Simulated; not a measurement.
Level of theory: DFT PBE, scalar-relativistic, plane waves, PAW. Settings: cutoff 420 eV, Γ-centred meshes spaced at most about 0.3 Å⁻¹, and about 0.25 Å⁻¹ or finer for metals (2π included), Gaussian smearing. Spin is collinear in cells that carry moments; the others ran without spin or lost their moments.

Each guess is relaxed in cell and atoms at zero pressure, on a coarse mesh first where it starts far from rest and then on a converged one. The steps can't lower the symmetry of the start, but it can rise. Energies are static (0 K, no zero-point motion).

Two unrelaxed guesses for Te₃WCl₂:

A.

```
CELL_PARAMETERS angstrom
5.10010 0.00000 0.00000
0.00000 5.10010 0.00000
0.00000 0.00000 7.64064
ATOMIC_POSITIONS crystal
Te 0.50000 0.00000 0.50000
Te 0.00000 0.50000 0.50000
Te 0.50000 0.50000 0.50000
W 0.00000 0.00000 0.50000
Cl 0.00000 0.00000 0.73524
Cl 0.00000 0.00000 0.26476
```

B.

```
CELL_PARAMETERS angstrom
5.21206 0.00000 0.00000
-2.60603 4.51378 0.00000
0.00000 0.00000 7.25988
ATOMIC_POSITIONS crystal
Te 0.50000 0.00000 0.00000
Te 0.00000 0.50000 0.00000
Te 0.50000 0.50000 0.00000
W 0.00000 0.00000 0.50000
Cl 0.33333 0.66667 0.50000
Cl 0.66667 0.33333 0.50000
```

**Question.** Which guess leads to the lower structure, and by how much?

**Answer.** A ends lower, by 1.12 eV/atom. A: P4/mmm at 33.1 Å³/atom → P4/mmm at 47.8 Å³/atom; B: P6/mmm at 28.5 Å³/atom → P6/mmm at 36.4 Å³/atom. Counting Cl or Te atoms around W (for each partner element, those within 1.25 times its shortest distance or 1.15 times the sum of covalent radii, where it is the nearest in units of that sum or under 1.3; the shortest distance is added where it is long for a bond), the end of A has W 6 and the end of B has W 6 from 3.3 Å. The end of A and the end of B both hold Te–Te nets. End of A. Conventional cell: a = 5.783 Å, c = 8.571 Å. Te on a site of symmetry mmm has 2 Te at 2.89 Å and 2 W at 2.89 Å; around W lie 2 Cl at 2.29 Å and 4 Te at 2.89 Å; Cl has 1 W at 2.29 Å; 1 more site not described. End of B. Conventional cell: a = 5.701 Å, c = 7.754 Å. Te has 4 Te at 2.85 Å and 4 Cl at 4.21 Å; W is surrounded by 6 Cl at 3.29 Å; Cl is surrounded by 3 Cl at 3.29 Å, 3 W at 3.29 Å and 6 Te at 4.21 Å.

Ends held by symmetry can be saddle points. No dispersion correction is applied, so the spacing and binding between layers, chains or molecules are poorly described (P4/mmm, P6/mmm), and this can change margins and order among such cells. Spin–orbit coupling, which can matter for Te and W, is left out. The magnetic state reached may not be the lowest. Some types were kept out of the candidates beforehand, so the set may lack a known form.
